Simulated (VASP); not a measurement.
Runs of VASP 6.6.1 on Lu2Se3. It takes space group P-3m1 (No. 164, trigonal). Conventional cell: a = 4.051 Å, b = 4.051 Å, c = 10.605 Å, α = 90.00°, β = 90.00°, γ = 120.00°. Around Lu (site symmetry 3m) lie 6 Se at 2.71 to 2.99 Å. Around Se (site symmetry 3m) lie 3 Lu at 2.71 Å. Se (site symmetry -3m) is surrounded by 6 Lu at 2.99 Å. The cell was built by a generator and needn't be a form met in nature.

```csv
level,gap on the mesh (eV),pressure (GPa),largest force (eV/Å)
PBEsol,1.85,-2.2,0.23
AM05,1.88,(a),0.25
PW91,1.92,0.2,0.02
PBE,1.93,0.2,0.04
revPBE,1.99,1.5,(b)
LDA,1.78,-3.9,0.43
BLYP,2.00,2.8,0.23
RPBE,2.01,2.0,0.20
SCAN,2.32,-1.6,0.26
r2SCAN,2.36,-0.7,0.14
```

Alike in all rows: task band structure; potentials or basis VASP PAW PBE potentials, release 64 (Lu, Se); no spin polarisation; cell as given; k mesh 6 × 6 × 3; cutoff (eV) 520; smearing fermi-dirac 0.05 eV.

Q: Fill in the values left out.

A: (a) -1.9; (b) 0.15.

Caveats: spin-orbit coupling is left out, which moves the levels of the heavy elements; the PAW data sets were made with another functional, which shifts forces and pressure a little (some runs); this functional lacks dispersion, which binds the layers, so the pressure and a relaxed spacing across them are unreliable (some runs).

A k mesh can miss the band edges, and the runs leave out spin-orbit coupling on Lu, Se.

Timing: 10 timed runs behind this (inputs of 5 atoms) needed 8.9 to 33 min of wall time each (median 9.6 min), on one MPI rank of Intel Xeon Platinum 8488C (Sapphire Rapids). Of these: PBE band structure, 8.9 min; revPBE band structure, 9.5 min; PBEsol band structure, 9.7 min; SCAN band structure, 33 min. The times give a sense of scale, and aren't a controlled comparison. The hosts were shared with other jobs, which can slow a run.
